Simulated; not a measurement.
Level of theory: DFT, PBEsol, scalar-relativistic, collinear spin; plane waves to 420 eV with PAW datasets, Γ-centred 10×10×6 mesh, 0.05 eV Gaussian smearing; PAW files: the program's generated set soft_2.

A crystal of composition XS, relaxed at this level of theory, gives this pattern between 10° and 80°.

Cu Kα1 powder pattern (kinematic, no thermal factors).
| 2θ (°) | relative intensity |
| --- | --- |
| 25.49 | 18 |
| 26.00 | 6 |
| 29.02 | 100 |
| 36.73 | 37 |
| 45.86 | 28 |
| 47.18 | 27 |
| 52.37 | 6 |
| 53.20 | 16 |
| 53.47 | 1 |
| 55.19 | 17 |
| 59.38 | 2 |
| 60.14 | 8 |
| 67.91 | 9 |
| 72.13 | 14 |
| 73.13 | 7 |
| 74.50 | 14 |
| 78.80 | 8 |

Question: Which lattice and cell does the pattern come from?

Answer: Hexagonal, space group P6_3/mmc (No. 194), a = 3.954 Å, b = 3.954 Å, c = 6.982 Å, α = 90.00°, β = 90.00°, γ = 120.00°. The line positions fix the lattice at most, not the space group, and lines under 1 % of the strongest aren't listed; this is the group of the computed cell.

A compound XS has these computed properties.

```yaml
Band_gap: zero (metallic)
Density_of_states_at_the_Fermi_level: about 0.4 states/(eV·atom)
Magnetic_state: ferromagnetic (the only order tried)
Site_spin_moments: X 6.68; S -0.06 μB
Spin_moment_of_the_cell: 14.00 μB
f_electrons_orthogonalised_atomic_orbitals: X 6.81
Formation_energy_from_the_elements_0_K_uncorrected: -2.17 eV/atom
```

Sites: X on 2c, S on 2a.

Question: Which element is X?
A. Gd
B. Tb
C. Eu
D. Pm

Answer: C. X is Eu, so the compound is EuS.

This is a trial structure: such lanthanide and actinide compounds mostly take the rock-salt structure.

Without a U or exact exchange the f states pile up at the Fermi level, so the metal found here may be the functional's error. Scalar-relativistic only: spin–orbit splittings of the heavy atoms' levels are missing. Site moments are of spin, integrated over atomic spheres. No antiparallel order was tried.

The run behind this (4 atoms in its input, 3 SCF iterations) took 46 s (wall time) on 4 threads (processor not recorded). The program was a development build.
